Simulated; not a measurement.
Which starts lead to the lowest Ca3CrSe4 cell?

Computed with DFT PBE, scalar-relativistic, plane waves, PAW. Each cell gets a short relaxation within its symmetry: 420 eV, a coarse mesh through Γ, smearing of 0.15 eV, at most 16 steps to 0.08 eV/Å and 0.8 GPa. Magnetic atoms start with parallel moments. Energies are free energies per atom, good to about 0.1 eV/atom between metallic cells, end volumes are rough, and groups of ends are read at 0.1 Å.

The candidates are structure types from databases with the species swapped and random cells on Wyckoff sites, with guessed sizes.

```csv
#,made from,sites,V start (Å³/atom)
1,CsCd4As3 cell (P4/mmm),"Ca 2h, 1a; Cr 1b; Se 4i",25.3
2,random sites (P4/mmm),"Ca 2g, 1c; Cr 1a; Se 2e, 2f",25.0
3,random sites (I4/mmm),"Ca 4c, 2a; Cr 2b; Se 4e, 4d",25.7
4,random sites (Pm-3m),"Ca 3c; Cr 1b; Se 3d, 1a",27.9
5,random sites (F-43m),"Ca 4d, 4a, 4c; Cr 4b; Se 16e",27.9
6,NbCu3Se4 cell (P-43m),Ca 3d; Cr 1a; Se 4e,26.7
7,AlNi4As3 cell (P-6m2),"Ca 1f, 2h; Cr 1e; Se 2g, 2g",22.0
8,random sites (Pm-3m),"Ca 3d; Cr 1b; Se 1a, 3c",25.5
9,random sites (P4/mmm),"Ca 2h, 1a; Cr 1b; Se 4j",26.7
10,Mg3ZnO4 cell (Cmmm),"Ca 2b, 4f; Cr 2a; Se 4i, 4h",19.9
11,Cs3VSe4 cell (I-43m),Ca 6b; Cr 2a; Se 8c,27.7
12,random sites (R-3m),"Ca 9e; Cr 3a; Se 3b, 9d",24.6
13,random sites (I4/mmm),"Ca 4c, 2a; Cr 2b; Se 8f",29.1
14,Mn3CrTe4 cell (P-3m1),"Ca 1b, 2c; Cr 1a; Se 2d, 2d",24.2
15,random sites (P4/mmm),"Ca 2e, 1c; Cr 1b; Se 4l",24.9
16,random sites (Pm-3m),"Ca 3d; Cr 1a; Se 1b, 3c",24.9
17,random sites (I4/mmm),"Ca 4d, 2a; Cr 2b; Se 8j",27.1
18,random sites (Pm-3m),"Ca 3c; Cr 1a; Se 3d, 1b",25.7
19,random sites (P4/mmm),"Ca 2f, 1c; Cr 1d; Se 4j",27.6
20,KCu4Se3 cell (P4/mmm),"Ca 1c, 2g; Cr 1d; Se 4i",22.5
```

Task: Which candidates end lowest after the short relaxation, and how do the others rank?

Result: The lowest end has space group Cmmm (No. 65) and 24.4 Å³/atom; only candidate 10 reaches it. The lowest start before relaxing, candidate 8, ends close behind. 2 other ends lie within 0.1 eV/atom of it, so the top isn't resolved yet.

| # | E start (eV/atom) | E end (eV/atom) | end group | V end (Å³/atom) | finished | same end as |
| --- | --- | --- | --- | --- | --- | --- |
| 10 | 0.27 | 0.00 | Cmmm | 24.4 | yes | - |
| 18 | 0.02 | 0.01 | Pm-3m | 24.9 | yes | - |
| 8 | 0.01 | 0.01 | Pm-3m | 24.5 | yes | 18 |
| 12 | 0.02 | 0.01 | R-3m | 25.0 | yes | 18 |
| 14 | 0.23 | 0.03 | P-3m1 | 24.7 | yes | - |
| 11 | 0.92 | 0.18 | I-43m | 23.6 | yes | - |
| 7 | 0.46 | 0.19 | P-6m2 | 25.2 | yes | - |
| 6 | 0.64 | 0.22 | P-43m | 38.9 | yes | - |
| 13 | 0.54 | 0.31 | Im-3m | 22.7 | yes | - |
| 2 | 1.37 | 0.63 | P4/mmm | 33.2 | yes | - |
| 17 | 1.29 | 0.74 | I4/mmm | 36.9 | yes | - |
| 1 | 1.13 | 0.89 | P4/mmm | 29.1 | yes | - |
| 20 | 1.42 | 0.90 | P4/mmm | 29.1 | yes | 1 |
| 16 | 0.96 | 0.93 | Pm-3m | 27.2 | yes | - |
| 4 | 0.93 | 0.93 | Pm-3m | 26.9 | yes | 16 |
| 19 | 1.77 | 1.01 | P4/mmm | 47.2 | yes | - |
| 15 | 1.89 | 1.11 | P4/mmm | 32.8 | yes | - |
| 3 | 1.72 | 1.26 | I4/mmm | 46.9 | yes | - |
| 9 | 4.99 | 1.26 | P4/mmm | 50.6 | yes | - |
| 5 | 3.88 | 1.70 | F-43m | 57.8 | yes | - |

Energies count from the lowest end; groups are read at 0.1 Å. Ends are matched loosely, so a merged end can be a slightly distorted copy, and ends listed apart can be strained forms of one structure.

No Hubbard U is applied to the 3d shell of Cr. Other magnetic orders may lie lower. The runs shown took about 37 CPU minutes on Intel(R) Xeon(R) Processor @ 2.70GHz, a shared host. Some candidate types were left out of the draw beforehand, so a known form may be missing.
